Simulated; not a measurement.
Steps from a short run of molecular dynamics on a 2×2×2 supercell (16 atoms) of MgSe (rocksalt), relaxed with r2SCAN; forces from r2SCAN in a plane-wave code, 2×2×2 mesh, Fermi-Dirac smearing of 0.069 eV, a Nosé-Hoover thermostat at fixed volume, set at 800 K. Classical nuclei, no spin polarisation; a few dozen steps show the first response, not equilibrium.

Cell vectors in Å:
```
0.0000 5.4725 5.4725
5.4725 0.0000 5.4725
5.4725 5.4725 0.0000
```

Task: At 12 fs the positions in Å are
```
Mg  -0.008   0.032  -0.027
Se   2.747   2.774   2.709
Mg   2.729   2.664  -0.026
Se   5.542   5.465   2.767
Mg   2.706  -0.020   2.759
Se   5.456   2.793   5.444
Mg   5.573   2.745   2.691
Se   8.172   5.468   5.419
Mg  -0.064   2.754   2.828
Se   2.760   5.520   5.494
Mg   2.685   5.488   2.734
Se   5.472   8.192   5.429
Mg   2.711   2.602   5.515
Se   5.502   5.466   8.214
Mg   5.453   5.389   5.514
Se   8.161   8.175   8.274
```
What are the forces, and how far does the free energy (smearing included) lie above that of step 0, with the atoms on their sites?

Result: 16.7 meV an atom; forces in eV/Å:
```
Mg   0.080  -0.033   0.235
Se   0.044  -0.039   0.098
Mg  -0.047   0.191   0.494
Se  -0.453   0.131  -0.335
Mg   0.109   0.344  -0.220
Se  -0.160  -0.525   0.249
Mg  -0.748   0.090   0.097
Se   0.312  -0.156   0.326
Mg   0.437  -0.167  -0.436
Se  -0.191  -0.458   0.003
Mg   0.338  -0.393   0.079
Se   0.080   0.138   0.358
Mg   0.111   0.472  -0.371
Se  -0.281   0.050   0.059
Mg  -0.062   0.300  -0.190
Se   0.431   0.054  -0.446
```

Task: At 30 fs the positions in Å are
```
Mg  -0.012   0.075  -0.041
Se   2.765   2.830   2.672
Mg   2.713   2.582  -0.009
Se   5.630   5.457   2.802
Mg   2.678  -0.012   2.767
Se   5.425   2.857   5.409
Mg   5.635   2.769   2.634
Se   8.128   5.455   5.351
Mg  -0.112   2.763   2.911
Se   2.787   5.573   5.527
Mg   2.647   5.468   2.740
Se   5.475   8.173   5.377
Mg   2.686   2.459   5.539
Se   5.537   5.457   8.223
Mg   5.419   5.304   5.556
Se   8.105   8.126   8.356
```
What are the forces, and how far does the free energy (smearing included) lie above that of step 0, with the atoms on their sites?

Result: 66.1 meV an atom; forces in eV/Å:
```
Mg   0.099  -0.101   0.362
Se   0.078  -0.169   0.222
Mg  -0.071   0.707   0.707
Se  -1.084   0.277  -0.681
Mg   0.460   0.399  -0.429
Se  -0.314  -1.445   0.418
Mg  -1.340   0.113   0.133
Se   0.650  -0.483   0.733
Mg   0.555  -0.218  -1.032
Se  -0.412  -1.068  -0.015
Mg   0.571  -0.444   0.120
Se   0.198   0.291   1.015
Mg   0.196   1.014  -0.440
Se  -0.617   0.104   0.110
Mg  -0.010   0.918  -0.277
Se   1.041   0.105  -0.947
```

Time and hardware: a run of the r2SCAN dynamics calculation behind this (16 atoms in its input) was stopped at its time limit after 7.6 min of wall time on 4 threads of Arm Neoverse N1, with a peak memory of 2.3 GiB. Command: `dft run input.yaml --threads 4 --pin off --max-ram 3686MiB --backend cpu --events-out ev --progress --plain --runs-dir out`. The host was shared, so the time is rough. The program was a development build.
